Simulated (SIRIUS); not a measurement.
# NbTe (P1) in SIRIUS: single point with PBE

Aim: the single point of NbTe with PBE.

Program: SIRIUS 7.10.0. These are calculated values, not measurements. Logs are shortened: lines on timing, memory, paths and dates and some standing lists are left out, and cuts for length are marked. The log counts tension as positive stress, the text compression.

### 1 The cell of the first run

The typed cell holds 2 atoms: a = 3.426 Å, b = 3.426 Å, c = 3.426 Å, α = 90.00°, β = 90.00°, γ = 90.00°.

The cell was built by a generator and needn't be a form met in nature.

### 2 Single point, PBE (atoms moved at random, drawn with an rms of 0.05 Å)

Contents of sirius.json:

```json
{
  "control": {
    "processing_unit": "cpu",
    "verbosity": 2,
    "num_bands_to_print": 23,
    "print_forces": true,
    "print_stress": true
  },
  "parameters": {
    "electronic_structure_method": "pseudopotential",
    "xc_functionals": ["XC_GGA_X_PBE", "XC_GGA_C_PBE"],
    "gk_cutoff": 9.1,
    "pw_cutoff": 18.2,
    "ngridk": [8, 8, 8],
    "shiftk": [0, 0, 0],
    "smearing": "fermi_dirac",
    "smearing_width": 0.0018374661,
    "num_bands": 23,
    "num_mag_dims": 0,
    "num_dft_iter": 100,
    "energy_tol": 1e-08,
    "density_tol": 1e-06
  },
  "iterative_solver": {
    "type": "davidson",
    "min_tolerance": 1e-09,
    "tolerance_scale": [0.1, 0.25]
  },
  "mixer": {
    "type": "anderson",
    "beta": 0.7,
    "max_history": 8
  },
  "settings": {
    "tol_ne": 1e-10,
    "pseudo_grid_cutoff": 6.5
  },
  "unit_cell": {
    "lattice_vectors": [
      [6.473634785131, 0.0, 0.0],
      [0.0, 6.473634785131, 0.0],
      [0.0, 0.0, 6.473634785131]
    ],
    "atom_coordinate_units": "lattice",
    "atom_types": ["Nb", "Te"],
    "atom_files": {
      "Te": "Te.json",
      "Nb": "Nb.json"
    },
    "atoms": {
      "Nb": [
        [0.493103, 0.500062, 0.494907]
      ],
      "Te": [
        [0.009009, -0.005838, 0.008213]
      ]
    }
  }
}
```

Potentials or basis: PseudoDojo 0.4.1 PBE standard (scalar relativistic).

On the command line:

```sh
> upf_to_json Te.upf
> upf_to_json Nb.upf
> OMP_NUM_THREADS=1 sirius.scf --input=sirius.json --output=out.json --task=0
```

Log:

```text
[info] SIRIUS version : 7.10.0
[info] number of MPI ranks           : 1
[info] MPI grid                      : 1 1
[info] maximum number of OMP threads : 1
[fft] FFT context for density and potential
[fft] =====================================
[fft]   comm size                             : 1
[fft]   plane wave cutoff                     : 18.2
[fft]   grid size                             : 40 40 40   total : 64000
[fft]   grid limits                           : -19 20   -19 20   -19 20
[fft]   number of G-vectors within the cutoff : 13805
[fft]   local number of G-vectors             : 13805
[fft]   number of G-shells                    : 755
[fft] FFT context for coarse grid
[fft] =====================================
[fft]   comm size                             : 1
[fft]   plane wave cutoff                     : 18.2
[fft]   grid size                             : 40 40 40   total : 64000
[fft]   grid limits                           : -19 20   -19 20   -19 20
[fft]   number of G-vectors within the cutoff : 13805
[fft]   local number of G-vectors             : 13805
[fft]   number of G-shells                    : 755
[unit cell] lattice vectors
[unit cell]   a1 :       6.4736347851      0.0000000000      0.0000000000
[unit cell]   a2 :       0.0000000000      6.4736347851      0.0000000000
[unit cell]   a3 :       0.0000000000      0.0000000000      6.4736347851
[unit cell] reciprocal lattice vectors
[unit cell]   b1 :       0.9705807503      0.0000000000      0.0000000000
[unit cell]   b2 :       0.0000000000      0.9705807503      0.0000000000
[unit cell]   b3 :       0.0000000000      0.0000000000      0.9705807503
[unit cell] unit cell volume :       271.29674562 [a.u.^3]
[unit cell] 1/sqrt(omega)    :         0.06071244
[unit cell] MT volume        :         0.00000000 ( 0.00%)
[unit cell] IT volume        :       271.29674562 (100.00%)
[unit cell] number of atom types : 2
[unit cell] type id : 0 symbol : Nb mt_radius :  16.790000 num_atoms : 1
[unit cell] type id : 1 symbol : Te mt_radius :  12.930000 num_atoms : 1
[unit cell] total number of atoms : 2
[unit cell] number of symmetry classes : 2
[unit cell] number of PAW atoms : 0
[unit cell] atom id  type id  class id             position                      vector_field
[unit cell] ------------------------------------------------------------------------------------------
[unit cell]      0        0        0      0.49310   0.50006   0.49491      0.00000   0.00000   0.00000
[unit cell]      1        1        1      0.00901  -0.00584   0.00821      0.00000   0.00000   0.00000
[unit cell] atom id         position (Cartesian, a.u.)
[unit cell] ---------------------------------------------
[unit cell]      0       3.192169    3.237219    3.203847
[unit cell]      1       0.058321   -0.037793    0.053168
[unit cell] class id : 0 atom id : 0
[unit cell] class id : 1 atom id : 1
[unit cell] minimum bond length:     5.475305
[unit cell] total number of pseudo wave-functions: 19
[sym] space group number   : 1
[sym] international symbol : P1
[sym] Hall symbol          : P 1
[sym] space group transformation matrix :
[sym]   1.0000  0.0000  0.0000
[sym]   0.0000  1.0000  0.0000
[sym]   0.0000  0.0000  1.0000
[sym] space group origin shift :
[sym]   0.0000  0.0000  0.0000
[sym] number of space group operations  : 1
[sym] number of magnetic group operations : 1
[sym] metric tensor error: 0.0000e+00
[sym] rotation matrix error: 3.3307e-16
[... 277 lines left out ...]
[diagonalize] Lowest band energies
[diagonalize] ik:    0   -1.380578   -0.738205   -0.738194   -0.737219   -0.737206   -0.737193   -0.499371   -0.499337   -0.499291    0.121730    0.551251    0.552060    0.605760    0.606819    0.608269    0.689485    0.689761    0.690019    0.780531    0.955446    0.956110    1.115862    1.116136
[diagonalize] ik:    1   -1.380511   -0.738190   -0.738052   -0.737271   -0.737261   -0.737196   -0.500404   -0.499220   -0.499184    0.128550    0.516921    0.555406    0.592494    0.593664    0.616816    0.690079    0.708627    0.708976    0.812222    0.926566    0.976756    1.110461    1.110743
[diagonalize] ik:    2   -1.380349   -0.738176   -0.737686   -0.737407   -0.737397   -0.737187   -0.503004   -0.498882   -0.498848    0.147421    0.449112    0.563524    0.570127    0.572398    0.650999    0.692446    0.748169    0.748608    0.850137    0.875419    1.041130    1.041406    1.045154
[diagonalize] ik:    3   -1.380188   -0.738163   -0.737544   -0.737534   -0.737319   -0.737177   -0.505567   -0.498543   -0.498511    0.171972    0.389156    0.553533    0.553783    0.576387    0.694889    0.701446    0.793360    0.795094    0.836034    0.859298    0.965990    0.966219    1.001728
[diagonalize] ik:    4   -1.380121   -0.738158   -0.737600   -0.737590   -0.737172   -0.737166   -0.506618   -0.498403   -0.498371    0.185360    0.363366    0.547592    0.547985    0.581333    0.695924    0.734309    0.811202    0.824430    0.832362    0.852827    0.924805    0.925423    0.968874
[diagonalize] ...
[diagonalize] ik:  255   -1.379688   -0.737737   -0.737640   -0.737479   -0.737470   -0.736580   -0.505431   -0.505387   -0.497986    0.206752    0.446661    0.446768    0.554936    0.635661    0.637491    0.671661    0.697565    0.742180    0.799874    0.963408    0.963809    1.014134    1.168196
[diagonalize] ik:  256   -1.379624   -0.737772   -0.737553   -0.737544   -0.737483   -0.736577   -0.505215   -0.505171   -0.498863    0.213016    0.441163    0.441237    0.568659    0.593520    0.647293    0.647580    0.742765    0.760132    0.799778    0.946410    0.946643    1.041820    1.121916
[diagonalize] ik:  257   -1.379469   -0.737858   -0.737732   -0.737724   -0.737105   -0.736571   -0.504692   -0.504649   -0.500963    0.230907    0.429074    0.429162    0.510400    0.608270    0.672815    0.672981    0.744190    0.797361    0.804290    0.903576    0.903802    1.030973    1.124598
[diagonalize] ik:  258   -1.379314   -0.737948   -0.737910   -0.737902   -0.736727   -0.736565   -0.504168   -0.504128   -0.503039    0.255795    0.418286    0.418406    0.443801    0.668127    0.705762    0.706045    0.745635    0.783102    0.823148    0.854727    0.855121    0.947240    1.246956
[diagonalize] ik:  259   -1.379250   -0.737995   -0.737981   -0.737968   -0.736572   -0.736561   -0.503955   -0.503921   -0.503878    0.270630    0.414148    0.414244    0.414700    0.725716    0.726032    0.726474    0.746237    0.746276    0.827959    0.828570    0.829174    0.912590    1.360681
[find] Charges and magnetic moments
[find] --------------------------------------------------------------------------------
[find] total charge          : 29.000000
[find] Energy
[find] --------------------------------------------------------------------------------
[find] valence_eval_sum               :      -7.99010430
[find] <rho|V^{XC}>                   :     -25.05196909
[find] <rho|E^{XC}>                   :     -37.77956315
[find] <mag|B^{XC}>                   :       0.00000000
[find] <rho|V^{H}>                    :      55.11744451
[find] one-electron contribution      :     -38.05557972 (Ha),     -76.11115945 (Ry)
[find] hartree contribution           :      27.55872226
[find] xc contribution                :     -37.77956315
[find] ewald contribution             :    -118.87074351
[find] PAW contribution               :       0.00000000
[find] smearing (-TS)                 :      -0.00077486
[find] SCF correction                 :       0.00001237
[find] Total energy                   :    -167.14715175 (Ha),    -334.29430351 (Ry)
[find] Free energy (E-TS)             :    -167.14792661 (Ha),    -334.29585323 (Ry)
[find] band gap (eV)                  :       0.00000000
[find] Efermi                         :       0.65155848
[find] iteration : 10, RMS : 1.525698206521e-07, energy difference : 2.560398115747e-09
[find] Hartree energy of density residual : 6.506719495200e-12
[find] bands are converged : true
[find] iterative solver converged : true
[find] converged after 11 SCF iterations!
[find] Charges and magnetic moments
[find] --------------------------------------------------------------------------------
[find] total charge          : 29.000000
[find] Energy
[find] --------------------------------------------------------------------------------
[find] valence_eval_sum               :      -7.99010430
[find] <rho|V^{XC}>                   :     -25.05196909
[find] <rho|E^{XC}>                   :     -37.77956315
[find] <mag|B^{XC}>                   :       0.00000000
[find] <rho|V^{H}>                    :      55.11744451
[find] one-electron contribution      :     -38.05557972 (Ha),     -76.11115945 (Ry)
[find] hartree contribution           :      27.55872226
[find] xc contribution                :     -37.77956315
[find] ewald contribution             :    -118.87074351
[find] PAW contribution               :       0.00000000
[find] smearing (-TS)                 :      -0.00077486
[find] SCF correction                 :       0.00001237
[find] Total energy                   :    -167.14715175 (Ha),    -334.29430351 (Ry)
[find] Free energy (E-TS)             :    -167.14792661 (Ha),    -334.29585323 (Ry)
[find] band gap (eV)                  :       0.00000000
[find] Efermi                         :       0.65155848
[ground_state] === stress tensor components [kbar] ===
[ground_state] === stress_kin ===
[ground_state] -54533.515329    0.964439   -2.217647
[ground_state]     0.964439-54531.531071    0.797613
[ground_state]    -2.217647    0.797613-54532.839024
[ground_state] === stress_har ===
[ground_state] -9936.602437    8.056949  -18.146672
[ground_state]     8.056949-9993.356814    6.744380
[ground_state]   -18.146672    6.744380-9956.337159
[ground_state] === stress_ewald ===
[ground_state] 43014.553379   19.235947  -43.247167
[ground_state]    19.23594742915.676950   16.118342
[ground_state]   -43.247167   16.11834242980.182932
[ground_state] === stress_vloc ===
[ground_state]   951.055910  -26.856746   60.459860
[ground_state]   -26.856746 1105.408955  -22.487352
[ground_state]    60.459860  -22.487352 1004.732163
[ground_state] === stress_xc ===
[ground_state] -13388.580580    0.036340   -0.082298
[ground_state]     0.036340-13388.653607    0.030324
[ground_state]    -0.082298    0.030324-13388.606177
[ground_state] === stress_core ===
[ground_state] 22526.981023    0.005589   -0.011893
[ground_state]     0.00558922526.966424    0.004832
[ground_state]    -0.011893    0.00483222526.976155
[ground_state] === stress_nonloc ===
[ground_state] 11357.813333    0.224665   -0.504109
[ground_state]     0.22466511357.126378    0.188463
[ground_state]    -0.504109    0.18846311357.570682
[ground_state] === stress_us_nl ===
[ground_state] 11357.813333    0.224665   -0.504109
[ground_state]     0.22466511357.126378    0.188463
[ground_state]    -0.504109    0.18846311357.570682
[ground_state] === stress_total ===
[ground_state]    -8.294701    1.667184   -3.749927
[ground_state]     1.667184   -8.362784    1.396603
[ground_state]    -3.749927    1.396603   -8.320429
[ground_state] ==== total Forces in Ha/bohr =====
[ground_state] atom:    0, force:       0.0041255     -0.0015317      0.0034515
[ground_state] atom:    1, force:      -0.0041236      0.0015302     -0.0034485
[ground_state] ==== ultrasoft contribution from Qij =====
[ground_state] atom:    0, force:       0.0000000      0.0000000      0.0000000
[ground_state] atom:    1, force:       0.0000000      0.0000000      0.0000000
[ground_state] ==== non-local contribution from Beta-projector =====
[ground_state] atom:    0, force:      -0.0101864      0.0037907     -0.0085312
[ground_state] atom:    1, force:       0.0018342     -0.0006663      0.0015243
[ground_state] ==== contribution from local potential =====
[ground_state] atom:    0, force:      -0.3176177      0.1181992     -0.2660021
[ground_state] atom:    1, force:       0.3253673     -0.1211013      0.2725064
[ground_state] ==== contribution from core density =====
[ground_state] atom:    0, force:       0.0011156     -0.0004150      0.0009342
[ground_state] atom:    1, force:      -0.0005104      0.0001910     -0.0004284
[ground_state] ==== Ewald forces from ions =====
[ground_state] atom:    0, force:       0.3308135     -0.1231064      0.2770503
[ground_state] atom:    1, force:      -0.3308135      0.1231064     -0.2770503
[~DFT_ground_state] local op. applied: 152813
[~DFT_ground_state] evp. work count: 26306.8
[~DFT_ground_state] number of iterative solver steps: 8913
```

Run time: 6.4 min. Hardware: 1 thread of Arm Neoverse V1, shared host; peak memory 1.8 GiB.

What came out:

```yaml
Free_energy: -4548.3268 eV
Pressure: 0.8 GPa
Largest_force: 0.288 eV/Å
Band_gap_on_the_k_mesh: none (metal or under the smearing width)
```

Forces in eV/Å, atoms in the order of the input:
```
Nb   0.212 -0.079  0.177
Te  -0.212  0.079 -0.177
```

Stress tensor (GPa, compression positive):
```
 0.83 -0.17  0.37
-0.17  0.84 -0.14
 0.37 -0.14  0.83
```
